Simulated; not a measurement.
## BaTiO₃ under strain — quadrupolar parameters

The cell is a structure deposited in the COD, relaxed with PBE at fixed cell and then changed (z stretched by 3 %, ions relaxed).

```xyz
5
Lattice="3.9841 0.0000 0.0000 0.0000 2.8371 2.9312 0.0000 -2.8371 2.9312" Properties=species:S:1:pos:R:3 pbc="T T T"
Ba    0.0000    0.0000    0.0643
Ti    1.9920    0.0000    3.0870
O     0.0000    0.0000    2.8639
O     1.9920   -1.3837    4.3093
O     1.9920    1.3837    4.3093
```

Sites (sets of like atoms) are named by element and the number of their first atom in this list.

Method: Kohn–Sham DFT, PBE, plane waves and PAW, scalar-relativistic, 420 eV cutoff, Γ-centred 8×8×8 k-points, Fermi–Dirac smearing 0.02 eV.

Conventions: |V_zz| ≥ |V_yy| ≥ |V_xx|, η = (V_xx − V_yy)/V_zz, C_Q = eQV_zz/h. ν_Q = 3|C_Q|/[2I(2I − 1)].

¹³⁵Ba: I = 3/2, Q = 153.0 mb; Ti-49: I = 7/2, Q = 247.0 mb; 17O: I = 5/2, Q = -25.58 mb. Nuclear quadrupole moments: year-2017 set (Pyykkö).

```
site  atoms (order as listed)                                                first shell  C_Q (MHz)     η  ν_Q (MHz)
  Ba                        1                                        12 O at 2.79–3.06 Å      -7.74  0.12       3.87
  Ti                        2                                         6 O at 1.85–2.24 Å       7.36  0.74      0.526
  O3                        3       2 Ti at 2.00 Å, angle 167°; also 4 Ba at 2.80–3.06 Å      -1.84  0.08      0.276
  O4                     4, 5  2 Ti at 1.85–2.24 Å, angle 172°; also 4 Ba at 2.79–2.92 Å      -1.14  0.06      0.172
```

At O3 and O4 V_zz points along the line of its two bonds (within 8°) in each case.

Without spin–orbit coupling (the program notes it for Ba) the gradients can shift by some per cent, and by up to a factor of two, as the program warns.

The relaxation (6 steps) took 56 s of wall time (56 s of CPU time) and 0.54 GiB at its peak, on 1 thread of Intel Xeon Platinum 8488C (Sapphire Rapids) (x86_64; 16 cores open to the job, memory cap 3.0 GiB, no GPU), a shared host with a load of 0.5 a core.
